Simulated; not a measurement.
W₂CN₄ under compression: one row to predict

The cell was found from a proposed guess, not taken from experiment.

These are results of DFT PBE, scalar-relativistic, plane waves, PAW, not measurements. Cutoff 420 eV, Γ-centred 8×8×8 mesh (14-atom cell), Gaussian smearing of 0.10 eV, no spin polarisation.

```cif
data_structure
_symmetry_space_group_name_H-M 'P 1'
_symmetry_Int_Tables_number 1
_cell_length_a 5.6156
_cell_length_b 5.6156
_cell_length_c 5.6156
_cell_angle_alpha 60.000
_cell_angle_beta 60.000
_cell_angle_gamma 60.000
_cell_volume 125.22
loop_
_atom_site_label
_atom_site_type_symbol
_atom_site_fract_x
_atom_site_fract_y
_atom_site_fract_z
_atom_site_occupancy
W1 W 0.12500 0.62500 0.12500 1
W2 W 0.12500 0.12500 0.62500 1
W3 W 0.62500 0.12500 0.12500 1
W4 W 0.12500 0.12500 0.12500 1
C1 C 0.50000 0.50000 0.50000 1
C2 C 0.75000 0.75000 0.75000 1
N1 N 0.39075 0.39075 0.82776 1
N2 N 0.39075 0.82776 0.39075 1
N3 N 0.82776 0.39075 0.39075 1
N4 N 0.39075 0.39075 0.39075 1
N5 N 0.85925 0.42224 0.85925 1
N6 N 0.85925 0.85925 0.42224 1
N7 N 0.85925 0.85925 0.85925 1
N8 N 0.42224 0.85925 0.85925 1
```

The cell was set to several volumes, with shape and atoms relaxed at each where symmetry leaves them free. Pressure is positive in compression, and energies count from the lowest row. No row has a gap on its mesh.

```csv
row,V (Å³/atom),P (GPa),ΔE (meV/atom)
1,7.871,62.34,186.1
2,8.139,?,?
3,8.407,26.16,41.2
4,8.676,12.00,9.7
5,8.944,-0.05,0.0
6,9.212,-10.30,8.9
7,9.481,-19.00,33.7
8,9.838,-28.56,87.2
```

Question: Find B = −V·ΔP/ΔV from rows 4 and 6 and from rows 1 and 3, and from the two its slope B′ and its value B0 at zero pressure.

Answer: Rows 4 and 6 give −(8.676 + 9.212)/2 × (-10.30 − (12.00))/(9.212 − 8.676) = 372.1 GPa at a mean pressure of 0.85 GPa. Rows 1 and 3 give −(7.871 + 8.407)/2 × (26.16 − (62.34))/(8.407 − 7.871) = 549.4 GPa at a mean pressure of 44.25 GPa. So B′ = (549.4 − 372.1)/(44.25 − (0.85)) = 4.09 and B0 = 372.1 − 4.09 × (0.85) = 368.6 GPa. A third-order Birch–Murnaghan fit to all the energies gives B0 = 369.5 GPa and B′ = 4.4.

Question: Estimate the pressure and energy of row 2.

Answer: From row 5, V0 = 8.944 × (1 + (-0.05)/368.6) = 8.943 Å³/atom. Murnaghan's form P = (B0/B′)·[(V0/V)^B′ − 1] gives (368.6/4.09) × [(8.943/8.139)^4.09 − 1] = 42.36 GPa; the computed pressure is 42.79 GPa, so the estimate is off by -0.43 GPa. The work of compression from row 3, with the mean of the two pressures, gives ΔE = 41.2 + (42.36 + 26.16)/2 × (8.407 − 8.139)/160.2 × 1000 = 98.5 meV/atom (1 eV/Å³ = 160.2 GPa); the computed value is 98.5 meV/atom.

Spin–orbit coupling, which can matter for W, is left out. All volumes keep the k mesh of the relaxed cell. Symmetry constrained the relaxation, so the result can be a saddle point.

Wall times with 14 atoms in the input, where recorded: PBE relaxation (7 runs), 39 to 72 s each; PBE cell relaxation (2 runs), 30 to 75 s each. They ran on one thread of AMD EPYC 7R43 (Zen 3). Launch command: `dft run input.yaml --threads 1 --pin off --max-ram 2560MiB --backend cpu --events-out ev --progress --plain --runs-dir out`. Each time covers all that its run computed. The hosts were shared, and the program was a development build.
